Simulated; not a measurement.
A run on InGaN2, ordered on the wurtzite lattice (P3m1) with 4 atoms a cell left the output below. The cell was relaxed beforehand with r2SCAN.

The cell given to it:
```xyz
4
Lattice="3.3594 0.0000 0.0000 -1.6797 2.9093 0.0000 0.0000 0.0000 5.5048" Properties=species:S:1:pos:R:3 pbc="T T T"
Ga    0.0000    1.9395    0.0133
In    1.6797    0.9698    2.7539
N     0.0000    1.9395    1.9360
N     1.6797    0.9698    4.9302
```

Output, abridged:
```
scf.n_extra_bands = 5 over 18 filled bands (N_el = 36.0): the run solves 23 bands
Functional definition: PBE
Crystal: 4 atoms, lattice volume = 53.801 Å³
Basis set: ecut = 420 eV, 1099 PW (Γ)
Bands: 23, of which v1, the nominal top of the filled ones, is band 18 counted from 1 (17 counted from 0)
Symmetry: 6 space group operations
Space group: P3m1 (ITA 156)
k-points: 100 of 864 (time reversal used)
preconditioner: auto → Resta (q_TF=auto, 2.552 Å⁻¹)  ε∞=4.5  [insulator: Δε(μ)=0.349 eV  σ=0.020 eV  ℏωp=30.4 eV]
SCF 1 converged in 7 iterations: F = -10149.214930 eV  dr2 = 3.02e-8
Free energy (F): -10149.214930 eV
Fermi energy:    9.917481 eV
--- Forces (eV/Å), atoms counted from 1 ---
  atom   1  Ga      0.00000      0.00000    -0.11092
  atom   2  In      0.00000      0.00000      0.09344
  atom   3  N       0.00000      0.00000      0.03582
  atom   4  N       0.00000      0.00000    -0.01838
--- Stress (GPa, compression-positive) ---
        4.729466       0.000000       0.000000
        0.000000       4.729466       0.000000
        0.000000       0.000000       5.037192
  P = ⅓ Tr σ = 4.8320 GPa (48.320 kbar)
--- Band table (eV; the first three rows and the last of 100) ---
  k-point 0: bands = […, 3.1563, 8.5316, 8.5316, 9.4159, 9.7309, 9.7309, 10.0844, 13.0684, 17.2411, 18.8332, …]
  k-point 1: bands = […, 3.5741, 8.4957, 8.5813, 8.5813, 9.6765, 9.6765, 10.9221, 13.0705, 17.0440, 18.8387, …]
  k-point 2: bands = […, 4.5888, 7.2455, 8.6983, 8.6983, 9.5488, 9.5488, 11.8604, 13.0393, 16.5867, 18.6726, …]
  k-point 99: bands = […, 3.6914, 4.4077, 5.7067, 6.2439, 7.9359, 8.4850, 15.0936, 15.1942, 15.6117, 16.8832, …]
```

Task: What input produced it? Give the YAML, leaving the band path aside.

Result:
```yaml
crystal:
  # lattice and atoms as above
kpoints:
  mp_grid: { grid: [12, 12, 6] }
hamiltonian:
  xc: pbe
scf:
  occupations: { method: fermi_dirac, width: 0.02 }
  n_extra_bands: 5
output:
  forces: true
  stress: true
  eigenvalues: true
```
A single point prints forces and stress when the output block asks for them. Not every key shows in the log; this is the file that was used.

Command: `dft run input.yaml --threads 2 --pin off --max-ram 2211MiB --backend cpu --events-out ev --progress --plain --runs-dir out`. Wall time 11 s on 2 threads of Intel(R) Xeon(R) Platinum 8375C CPU @ 2.90GHz (Ice Lake), with other jobs on the host; peak host memory 0.47 GiB.

The structure was generated, not taken from experiment, and needn't be the ground state; spin polarisation is off.

Spin-orbit coupling is left out, which matters wherever the heavy atoms make up the band edges.
